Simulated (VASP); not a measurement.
# Hf2O3 (P1) in VASP: relaxation of cell and atoms with PBE

Aim: the relaxation of cell and atoms of Hf2O3 with PBE.

Program: VASP 6.6.1. These are calculated values, not measurements. Logs are shortened: lines on timing, memory, paths and dates and some standing lists are left out, and cuts for length are marked.

## Step 1: The structure

The typed cell holds 10 atoms: a = 5.184 Å, b = 5.020 Å, c = 5.031 Å, α = 89.95°, β = 88.85°, γ = 89.48°.

The cell was built by a generator and needn't be a form met in nature.

## Step 2: Relaxation of cell and atoms, PBE

The input, INCAR:

```
SYSTEM = Hf2O3
ALGO = Normal ; EDIFF = 1E-6
EDIFFG = -0.02 ; ENCUT = 600
GGA = PE ; IBRION = 2
ISIF = 3 ; ISMEAR = 0
LASPH = .TRUE. ; LCHARG = .FALSE.
LREAL = .FALSE. ; LWAVE = .FALSE.
NELM = 100 ; NSW = 60
PREC = Accurate ; SIGMA = 0.05
```

The input, KPOINTS:

```
k-points
0
G
  4 4 4
  0 0 0
```

The input, POSCAR:

```
Hf2O3
1.0
    5.1839410000      0.0240970000      0.0511890000
    0.0219990000      5.0199950000      0.0017188000
    0.0509380000      0.0022468000      5.0308850000
Hf O
4 6
Direct
    0.0186970000      0.9998670000      0.0057227000
    0.9803730000      0.5029730000      0.5046610000
    0.4740370000      0.9882520000      0.4945110000
    0.5064940000      0.4861530000      0.0023262000
    0.2921070000      0.2616710000      0.7412030000
    0.2823020000      0.7254630000      0.2581440000
    0.6771120000      0.2664860000      0.2935470000
    0.8034230000      0.2491490000      0.7892130000
    0.7930400000      0.7496190000      0.2223440000
    0.6711920000      0.7258250000      0.7168340000
```

Potentials or basis: VASP PAW PBE potentials, release 64 (Hf_pv, O).

Started as:

```sh
$ cat potpaw_PBE.64/Hf_pv/POTCAR potpaw_PBE.64/O/POTCAR > POTCAR
$ mpirun -np 1 vasp_std > vasp.out
```

OUTCAR:

```text
SYSTEM = Hf2O3
   EDIFF = 1E-6
   EDIFFG = -0.02
   ENCUT = 600
   GGA = PE
   IBRION = 2
   ISIF = 3
   ISMEAR = 0
   LASPH = .TRUE.
   LREAL = .FALSE.
   NELM = 100
   NSW = 60
   PREC = Accurate

 ion  position               nearest neighbor table
   1  0.019  1.000  0.006-   8 2.00   9 2.03   6 2.33   5 2.34   7 2.62  10 2.72   3 3.44   3 3.46
                             4 3.53   2 3.54   2 3.56   2 3.56   2 3.57   4 3.59   4 3.60   3 3.71
   2  0.980  0.503  0.505-   8 2.12   9 2.13  10 2.20   7 2.26   6 2.28   5 2.35   4 3.47   1 3.54
                             3 3.55   1 3.56   4 3.56   1 3.56   3 3.57   1 3.57   3 3.62   4 3.68
   3  0.474  0.988  0.495-  10 2.01   7 2.02   6 2.05   5 2.06   9 2.43   8 2.64   1 3.44   1 3.46
                             4 3.52   4 3.54   2 3.55   2 3.57   4 3.58   4 3.59   2 3.62   2 3.70
   4  0.506  0.486  0.002-   7 2.04  10 2.05   5 2.08   6 2.09   8 2.20   9 2.30   2 3.47   3 3.52
                             1 3.53   3 3.54   2 3.56   3 3.58   1 3.59   3 3.59   1 3.60   2 3.68
   5  0.292  0.262  0.741-   3 2.06   4 2.08   1 2.34   2 2.35
   6  0.282  0.725  0.258-   3 2.05   4 2.09   2 2.28   1 2.33
   7  0.677  0.266  0.294-   3 2.02   4 2.04   2 2.26   1 2.62
   8  0.803  0.249  0.789-   1 2.00   2 2.12   4 2.20   3 2.64
   9  0.793  0.750  0.222-   1 2.03   2 2.13   4 2.30   3 2.43
  10  0.671  0.726  0.717-   3 2.01   4 2.05   2 2.20   1 2.72

  LATTYP: Found a triclinic cell.
 ALAT       =     5.1842497307
 B/A-ratio  =     0.9704670167
 C/A-ratio  =     0.9683259406
 COS(alpha) =     0.0008333121
 COS(beta)  =     0.0090334249
 COS(gamma) =     0.0199994489

  Lattice vectors:

 A1 = (  -5.1839410000,  -0.0240970000,  -0.0511890000)
 A2 = (  -0.0509380000,  -0.0022468000,  -5.0308850000)
 A3 = (  -0.0219990000,  -5.0199950000,  -0.0017188000)

Analysis of symmetry for initial positions (statically):
=====================================================================
 Subroutine PRICEL returns:
 Original cell was already a primitive cell.

 Routine SETGRP: Setting up the symmetry group for a
 triclinic supercell.

 Subroutine GETGRP returns: Found  1 space group operations
 (whereof  1 operations were pure point group operations)
 out of a pool of  2 trial point group operations.

The static configuration has the point symmetry C_1 .

Analysis of symmetry for dynamics (positions and initial velocities):
=====================================================================
 Subroutine PRICEL returns:
 Original cell was already a primitive cell.

 Routine SETGRP: Setting up the symmetry group for a
 triclinic supercell.

 Subroutine GETGRP returns: Found  1 space group operations
 (whereof  1 operations were pure point group operations)
[... 142 lines left out ...]
   LORBIT       =      0    0 simple, 1 ext, 2 COOP (PROOUT), +10 PAW based schemes
   GGA     = PE    functional components
   LHFCALC =     F    Hartree Fock is set to
   AEXX    =    0.0000 exact exchange contribution
   IVDW    =     0    specifies the selected vdW correction
   LEPSILON=     F    determine dielectric tensor
   LRPA    =     F    only Hartree local field effects (RPA)
 conjugate gradient relaxation of ions
 non-spin polarized calculation
 Gauss-broadening in eV      SIGMA  =   0.05
  energy-cutoff  :      600.00
  volume of cell :      130.90
 maximum number of plane-waves:      4384
 NGX is ok and might be reduce to    42
   NGX = 21   NGY = 21   NGZ = 21

--------------------------------------- Ionic step        1  -------------------------------------------

 number of electron      76.0000005 magnetization

 Free energy of the ion-electron system (eV)
  ---------------------------------------------------
  ext. energy  EPLUGINS =         0.00000000
  ---------------------------------------------------
  free energy    TOTEN  =       -99.23281999 eV

  energy without entropy =      -99.23281999  energy(sigma->0) =      -99.23281999

------------------------ aborting loop because EDIFF is reached ----------------------------------------

  FORCE on cell =-STRESS in cart. coord.  units (eV):
  Direction    XX          YY          ZZ          XY          YZ          ZX
  --------------------------------------------------------------------------------------
  -------------------------------------------------------------------------------------
  Total       -0.0938811     -0.0765092     -0.0683180     -0.0479944      0.0345487     -0.0632772
  in kB       -1.1490354     -0.9364158     -0.8361614     -0.5874154      0.4228504     -0.7744666
  external PRESSURE =      -0.9738709 kB  Pullay stress =       0.0000000 kB
[... 113 lines left out ...]
  FREE ENERGIE OF THE ION-ELECTRON SYSTEM (eV)
  ---------------------------------------------------
  free  energy   TOTEN  =       -99.2379601338 eV

  energy  without entropy=      -99.2379601338  energy(sigma->0) =      -99.23796013

[... ionic steps 4 to 39 ...]

--------------------------------------- Ionic step       40  -------------------------------------------

 number of electron      76.0000002 magnetization

------------------------ aborting loop because EDIFF is reached ----------------------------------------
[... 83 lines left out ...]
--------------------------------------- Ionic step       42  -------------------------------------------

 number of electron      76.0000002 magnetization

 Free energy of the ion-electron system (eV)
  ---------------------------------------------------
  ext. energy  EPLUGINS =         0.00000000
  ---------------------------------------------------
  free energy    TOTEN  =       -99.29759616 eV

  energy without entropy =      -99.29758723  energy(sigma->0) =      -99.29759169

 E-fermi :   6.0972     XC(G=0): -11.3585

 val. band max:        5.9897856779   @ k =   0.0000   0.5000   0.5000
 cond. band min:       6.2043717006   @ k =   0.5000  -0.0000   0.0000
 fundamental gap:      0.2145860227
 Fermi energy:         6.0971698194

 k-point     1 :       0.0000    0.0000    0.0000
  band No.  band energies     occupation
      1     -26.5550      2.00000
      2     -26.4626      2.00000
      3     -26.3931      2.00000
      4     -26.2392      2.00000
      5     -26.1667      2.00000
      6     -26.1132      2.00000
[... 1141 lines left out ...]
     44       8.8042      0.00000
     45       9.0605      0.00000

 [... further k-points ...]
[... 5 lines left out ...]
  --------------------------------------------------------------------------------------
  -------------------------------------------------------------------------------------
  Total       -0.0056901      0.0218181      0.0154456      0.0069726     -0.0015705      0.0127264
  in kB       -0.0706729      0.2709890      0.1918396      0.0866023     -0.0195059      0.1580666
  external PRESSURE =       0.1307186 kB  Pullay stress =       0.0000000 kB
[... 25 lines left out ...]
  FREE ENERGIE OF THE ION-ELECTRON SYSTEM (eV)
  ---------------------------------------------------
  free  energy   TOTEN  =       -99.2975961568 eV

  energy  without entropy=      -99.2975872293  energy(sigma->0) =      -99.29759169

 reached required accuracy - stopping structural energy minimisation
```

OSZICAR:

```text
N       E                     dE             d eps       ncg     rms          rms(c)
DAV:   1     0.526159139303E+03    0.52616E+03   -0.46777E+04  3248   0.186E+03
DAV:   2    -0.811167190921E+02   -0.60728E+03   -0.59515E+03  4164   0.444E+02
[... 342 lines left out ...]
DAV:   1    -0.992969097265E+02    0.58674E-03   -0.31545E-01  3240   0.309E+00    0.242E-01
DAV:   2    -0.992976373089E+02   -0.72758E-03   -0.79327E-03  3832   0.470E-01    0.125E-01
DAV:   3    -0.992976090136E+02    0.28295E-04   -0.14955E-04  4120   0.666E-02    0.792E-02
DAV:   4    -0.992975954348E+02    0.13579E-04   -0.59829E-05  3819   0.434E-02    0.207E-02
DAV:   5    -0.992975961653E+02   -0.73047E-06   -0.12727E-05  3752   0.204E-02    0.766E-03
DAV:   6    -0.992975961568E+02    0.84592E-08   -0.10992E-06  2291   0.578E-03
  42 F= -.99297596E+02 E0= -.99297592E+02  d E =-.241356E-03
```

CONTCAR:

```text
Hf2O3
   1.00000000000000
     5.0922971906155743   -0.0046997818695483   -0.0056964584652633
    -0.0064000063939436    5.0329652844680348   -0.0028745614698691
    -0.0050301450747315   -0.0022045521110607    5.0331501810908978
  Hf              O
     4     6
Direct
     0.0330080680335541    0.9939292292020608    0.0007943026167311
     0.9856297632990332    0.4951840696526826    0.5027255366789510
     0.4998181368280090    0.9945768837200843    0.5020450455147343
     0.4997898656688520    0.4951031064424075    0.0020295308746177
     0.2740754129791818    0.2707326536910039    0.7258108323722033
     0.2739178869779351    0.7181019359762243    0.2782985091298580
     0.6854605489023899    0.2919947076887289    0.2993104179952927
     0.7782189126777732    0.2141256829604832    0.7867788633426064
     0.7783157786934487    0.7794110200189015    0.2211428742064220
     0.6905426259398336    0.7022987106474301    0.7095699872685757

  0.00000000E+00  0.00000000E+00  0.00000000E+00
  0.00000000E+00  0.00000000E+00  0.00000000E+00
  0.00000000E+00  0.00000000E+00  0.00000000E+00
  0.00000000E+00  0.00000000E+00  0.00000000E+00
  0.00000000E+00  0.00000000E+00  0.00000000E+00
  0.00000000E+00  0.00000000E+00  0.00000000E+00
  0.00000000E+00  0.00000000E+00  0.00000000E+00
  0.00000000E+00  0.00000000E+00  0.00000000E+00
  0.00000000E+00  0.00000000E+00  0.00000000E+00
  0.00000000E+00  0.00000000E+00  0.00000000E+00
```

Wall time 86 min (1 thread of Intel Xeon Platinum 8488C (Sapphire Rapids), shared host); peak memory 0.4 GiB.

Results:

```
Free energy                            : -99.2976 eV
Relaxed volume                         : 12.90 Å³/atom
Relaxed cell                           : a = 5.092 Å, b = 5.033 Å, c = 5.033 Å, α = 90.06°, β = 90.12°, γ = 90.13°
Space group after relaxing (to 0.05 Å) : Cm (No. 8)
Energy gained by relaxing              : 6.5 meV/atom
Ionic steps                            : 42
Pressure after relaxing                : 0.0 GPa
Largest force after relaxing           : 0.017 eV/Å
Band gap on the k mesh                 : 0.21 eV, indirect (least direct gap 0.64 eV)
```

Forces on the atoms (eV/Å):
```
Hf  -0.001 -0.015  0.008
Hf   0.002  0.005 -0.004
Hf  -0.004  0.003  0.013
Hf   0.002  0.003  0.004
O   -0.003  0.003 -0.010
O    0.009  0.001  0.000
O    0.003 -0.001 -0.002
O    0.005 -0.011  0.002
O   -0.003  0.009 -0.004
O   -0.011  0.003 -0.007
```

The path:
| step | energy change (eV) | largest force (eV/Å) | pressure (GPa) | volume (Å³) |
| --- | --- | --- | --- | --- |
| 1 | 0.0000 | 0.1481 | -0.10 | 130.90 |
| 3 | -0.0051 | 0.2330 | 0.28 | 130.50 |
| 5 | -0.0099 | 0.1271 | -0.20 | 130.66 |
| 7 | -0.0104 | 0.1316 | -0.40 | 130.73 |
| 9 | -0.0143 | 0.1970 | 0.42 | 130.12 |
| 11 | -0.0221 | 0.1726 | 0.08 | 130.06 |
| 13 | -0.0274 | 0.2945 | -0.31 | 129.93 |
| 15 | -0.0364 | 0.3326 | -0.01 | 129.48 |
| 17 | -0.0502 | 0.1848 | 0.19 | 129.37 |
| 19 | -0.0540 | 0.1416 | -0.08 | 129.46 |
| 21 | -0.0571 | 0.1048 | -0.13 | 129.36 |
| 23 | -0.0599 | 0.0815 | 0.21 | 129.10 |
| 25 | -0.0620 | 0.0799 | -0.24 | 129.32 |
| 27 | -0.0630 | 0.0627 | 0.03 | 129.10 |
| 29 | -0.0633 | 0.0525 | 0.03 | 129.08 |
| 31 | -0.0637 | 0.0277 | -0.04 | 129.11 |
| 33 | -0.0641 | 0.0252 | 0.03 | 129.06 |
| 35 | -0.0642 | 0.0329 | -0.03 | 129.06 |
| 37 | -0.0644 | 0.0302 | -0.05 | 129.06 |
| 39 | -0.0645 | 0.0416 | 0.07 | 128.98 |
| 41 | -0.0647 | 0.0245 | 0.03 | 129.00 |
| 42 | -0.0648 | 0.0168 | 0.01 | 129.00 |

Final structure:
```
CELL_PARAMETERS angstrom
5.09230 -0.00470 -0.00570
-0.00640 5.03297 -0.00287
-0.00503 -0.00220 5.03315
ATOMIC_POSITIONS crystal
Hf 0.03301 0.99393 0.00079
Hf 0.98563 0.49518 0.50273
Hf 0.49982 0.99458 0.50205
Hf 0.49979 0.49510 0.00203
O 0.27408 0.27073 0.72581
O 0.27392 0.71810 0.27830
O 0.68546 0.29199 0.29931
O 0.77822 0.21413 0.78678
O 0.77832 0.77941 0.22114
O 0.69054 0.70230 0.70957
```

Levels at points of the mesh, in eV from the valence-band top:
```
           k point  band 34  band 35  band 36  band 37  band 38  band 39  band 40  band 41  band 42  band 43
(0.00, 0.00, 0.00)    -3.97    -3.60    -3.49    -2.18    -0.88     0.38     0.41     1.96     2.04     2.99
(0.50, 0.00, 0.00)    -3.94    -3.61    -3.35    -1.12    -1.07     0.21     0.77     1.93     2.16     2.65
(0.00, 0.50, 0.00)    -4.00    -3.67    -3.52    -0.83    -0.77     0.97     1.09     1.27     1.82     2.47
(0.50, 0.50, 0.00)    -4.60    -3.91    -3.87    -0.77    -0.34     0.84     1.08     1.29     1.69     2.45
(0.00, 0.00, 0.50)    -4.00    -3.67    -3.52    -0.83    -0.77     0.98     1.09     1.27     1.82     2.47
(0.50, 0.00, 0.50)    -4.60    -3.91    -3.87    -0.77    -0.34     0.84     1.08     1.29     1.69     2.45
(0.00, 0.50, 0.50)    -4.09    -4.06    -3.83    -0.85     0.00     0.87     0.92     1.03     1.26     2.76
(0.50, 0.50, 0.50)    -4.38    -4.37    -4.22    -0.31    -0.05     1.27     1.45     1.87     1.94     2.30
```

Caveat: spin-orbit coupling is left out, which moves the levels of the heavy elements. As with any semilocal functional, this PBE gap is likely too small.
